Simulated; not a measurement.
**VPt$_{3}$ in the program, settings compared**

input.yaml:

```yaml
crystal:
  lattice:
    - [3.803645, 0.0, 0.0]
    - [0.291146, 5.531037, 0.0]
    - [0.0, 0.0, 18.38574894]
  atoms:
    - { symbol: V, position: [0.942504, 0.64684, 0.52127665], spin: 1.0 }
    - { symbol: Pt, position: [0.051848, 0.117384, 0.53768541] }
    - { symbol: Pt, position: [0.48642, 0.866031, 0.46823808] }
    - { symbol: Pt, position: [0.51193, 0.380455, 0.46231459] }
kpoints:
  mp_grid: { grid: [5, 3, 1], shift: [0.5, 0.0, 0.0] }
magnetization:
  spin_polarized: true
scf:
  occupations: { method: methfessel_paxton, width: 0.0231 }
hamiltonian:
  pseudopotentials: { kind: paw }
  xc: pbe
efield:
  axis: 3
  dipole_correction: true
  amplitude: -0.197
basis:
  ecutwfc: 420
output:
  forces: true
  stress: true
  eigenvalues: true
```

Run with:

```bash
dft run input.yaml --threads 1 --pin off --max-ram 2560MiB --backend cpu --events-out ev --progress --plain --runs-dir out
```

Origin of the cell: a slab in vacuum, so it need not be a known compound.

Output of this run (shortened):

```
SCF iter   1: F=—  HF=-40479.454386 eV  Δρ=1.78e-2  dr2=5.27e0  dr2_m=5.18e-2  M=0.731 μB ∫|m|=1.024 μB  p=-0.088 e·Å  D=-4.12e-2 V/Å  ΔV_dip=0.76 eV  dr2_dipole=3.39e-4  V_vac-E_F(+/−)=3.77/6.17 eV
SCF iter   2: F=—  HF=-40478.435265 eV  Δρ=9.25e-3  dr2=1.85e0  dr2_m=1.30e-2  M=0.733 μB ∫|m|=1.175 μB  p=-0.087 e·Å  D=-4.08e-2 V/Å  ΔV_dip=0.75 eV  dr2_dipole=2.57e-2  V_vac-E_F(+/−)=4.04/6.44 eV  defer=30
SCF iter   3: F=—  HF=-40478.042074 eV  Δρ=4.92e-3  dr2=3.45e-1  dr2_m=4.71e-2  M=0.733 μB ∫|m|=1.390 μB  p=-0.067 e·Å  D=-3.14e-2 V/Å  ΔV_dip=0.58 eV  dr2_dipole=4.30e-2  V_vac-E_F(+/−)=3.87/6.44 eV  defer=30
SCF iter   4: F=—  HF=-40478.056064 eV  Δρ=2.69e-3  dr2=6.08e-2  dr2_m=1.92e-2  M=0.733 μB ∫|m|=1.545 μB  p=-0.034 e·Å  D=-1.61e-2 V/Å  ΔV_dip=0.30 eV  dr2_dipole=3.37e-3  V_vac-E_F(+/−)=3.53/6.39 eV  defer=35
SCF iter   5: F=—  HF=-40478.062790 eV  Δρ=1.48e-3  dr2=2.71e-3  dr2_m=5.35e-3  M=0.737 μB ∫|m|=1.694 μB  p=-0.020 e·Å  D=-9.42e-3 V/Å  ΔV_dip=0.17 eV  dr2_dipole=3.53e-4  V_vac-E_F(+/−)=3.32/6.30 eV  defer=35
[… 8 lines left out …]
SCF iter  14: F=—  HF=-40478.067020 eV  S|Δr|=    0.00e0  Δρ=2.57e-5  dr2=7.44e-6  dr2_m=9.23e-7  M=0.873 μB ∫|m|=1.863 μB  p=-0.016 e·Å  D=-7.51e-3 V/Å  ΔV_dip=0.14 eV  dr2_dipole=7.68e-7  V_vac-E_F(+/−)=3.27/6.29 eV  defer=35
SCF iter  15: F=—  HF=-40478.067021 eV  S|Δr|=    0.00e0  Δρ=2.94e-5  dr2=4.59e-6  dr2_m=5.78e-7  M=0.876 μB ∫|m|=1.864 μB  p=-0.016 e·Å  D=-7.61e-3 V/Å  ΔV_dip=0.14 eV  dr2_dipole=4.20e-9  V_vac-E_F(+/−)=3.27/6.28 eV  defer=35
SCF iter  16: F=—  HF=-40478.067021 eV  S|Δr|=    0.00e0  Δρ=8.67e-6  dr2=6.31e-7  dr2_m=8.67e-8  M=0.877 μB ∫|m|=1.864 μB  p=-0.016 e·Å  D=-7.64e-3 V/Å  ΔV_dip=0.14 eV  dr2_dipole=3.13e-8  V_vac-E_F(+/−)=3.27/6.28 eV  defer=35
SCF iter  17: F=—  HF=-40478.067021 eV  S|Δr|=    0.00e0  Δρ=3.32e-6  dr2=1.04e-7  dr2_m=9.87e-9  M=0.878 μB ∫|m|=1.864 μB  p=-0.016 e·Å  D=-7.67e-3 V/Å  ΔV_dip=0.14 eV  dr2_dipole=1.06e-11  V_vac-E_F(+/−)=3.27/6.28 eV  defer=35
SCF iter  18: F=-40478.067021 eV  HF=-40478.067021 eV  S|Δr|=    0.00e0  Δρ=9.81e-7  dr2=4.12e-9  dr2_m=2.32e-9  M=0.878 μB ∫|m|=1.864 μB  p=-0.016 e·Å  D=-7.67e-3 V/Å  ΔV_dip=0.14 eV  dr2_dipole=8.19e-11 […]
SCF 1 converged in 18 iterations: F = -40478.067021 eV  dr2 = 4.12e-9
this state was not tested for a lower state beside it, because cold or Methfessel-Paxton smearing, or corrected tetrahedra, fill the levels in a way that the test cannot read (fill_not_monotonic; see scf.lower_state_search)
SCF converged after 18 iterations
Magnetization: 0.8780 μB (33.9390 up, 33.0610 down)
Absolute magnetization: 1.8642 μB (∫|ρ↑−ρ↓|, with the PAW one-centre terms)
Spin contamination: 0.1989 ħ² per cell (⟨S²⟩ above its minimum at these occupations)
Per-site moments (μB) at R_I (Å): [(1.033516, 0.941806), (-0.172101, 1.015353), (-0.108313, 0.941806), (-0.118682, 1.034408)]
Free energy (F): -40478.067021 eV
Harris-Foulkes:  -40478.067021 eV  (|F-HF|=2.65e-8)
Internal energy: -40478.066887 eV  (E = F + TS)
E sigma→0 (E₀):  -40478.066987 eV
Entropy (-TS):   -0.000134 eV (-0.033 meV/atom)
Fermi energy:    -0.732533 eV
Dipole field:    D = -0.007660 V/Å  (p = -0.016374 e·Å, saw-weighted, corrected)
Work function:   not extracted (applied field tilts the vacuum); planar V_es + V_field profile in the machine report
Levels:          The Fermi level and band energies are counted from a zero that moves with the ramp; work functions are not
--- Per-component energies (eV) ---
  E_band       = -2029.525299
  E_kinetic    = 2243.140138
  E_local      = -50489.380014  (includes V_loc(G=0)·N_el)
  E_nonlocal   = 558.090702
  E_hartree    = 23895.248345
  E_xc         = -909.278405
  E_vxc        = -1064.473997  (∫ρ·V_xc dr)
  E_paw        = -29477.199732  (= ΣΔE_a)
  E_vpaw       = -1068.418840  (= ΣTr[D̂ρ^β])
  E_aug_tail   = 0.000856  (compensation charges beyond the density's cutoff)
[… 6 lines left out …]
--- Forces (eV/Å), atoms counted from 1 ---
  atom   1  V      1.563096    -0.806369    -0.876072
  atom   2  Pt    -1.467867     0.966959    -0.388040
  atom   3  Pt     0.229494    -0.518449    -0.291928
  atom   4  Pt    -0.324719     0.357873     1.555994
  max |Σ_I F_I| component: 4.54e-5 eV/Å
--- Stress (GPa, compression-positive) ---
       -0.952270      -1.220784      -0.130297
       -1.220785      -2.245683       0.169542
       -0.130298       0.169540      -0.629322
  P = ⅓ Tr σ = -1.2758 GPa (-12.758 kbar)
```

The same input was run again with these changes:

1. `hamiltonian.hubbard` default → { sites: [{ species: Pt, l: d, u_eff: 2.0 }], double_counting: fll }
2. `kpoints.mp_grid.grid` [5, 3, 1] → [8, 4, 1]; `scf.occupations.method` methfessel_paxton → tetrahedron; `scf.occupations.width` 0.0231 → default
3. `scf.eigensolver.kind` default → davidson; `scf.occupations.width` 0.0231 → default; `scf.occupations.method` methfessel_paxton → tetrahedron
4. `kpoints.mp_grid.grid` [5, 3, 1] → [1, 1, 1]; `scf.max_iter` default → 60

| run | end | SCF iterations | P (GPa) | max force component (eV/Å) | moment (μB) | ΔE(σ→0) (meV/atom) |
| --- | --- | --- | --- | --- | --- | --- |
| base | converged | 18 | -1.28 | 1.563 | 0.88 | 0 |
| 1 | converged | 21 | -0.89 | 1.711 | 1.27 | – |
| 2 | converged | 21 | -1.26 | 1.609 | 1.00 | 5.09 |
| 3 | converged | 22 | -1.26 | 1.555 | 0.99 | -1.66 |
| 4 | converged | 23 | 0.81 | 1.791 | 1.00 | 968.23 |

Energies are compared only where functional, datasets, charge and starting cell are the same.

Not properties of the system: run 4 (one k-point for a small cell).

Caveats of the base run: no spin-orbit coupling, though heavy elements are present; one start, so the magnetic state may not be the lowest; stress and pressure are means over slab and vacuum; the k mesh is coarse if the cell is a metal.

Run 1: the exchange-correlation potential is rough where the density is thin.
Run 2: forces and stress under tetrahedra may miss the slope of the energy.
Run 3: forces and stress under tetrahedra may miss the slope of the energy.

The base run ran for 51 s of wall time on 1 CPU thread(s) of a shared host, from the program's own first density.
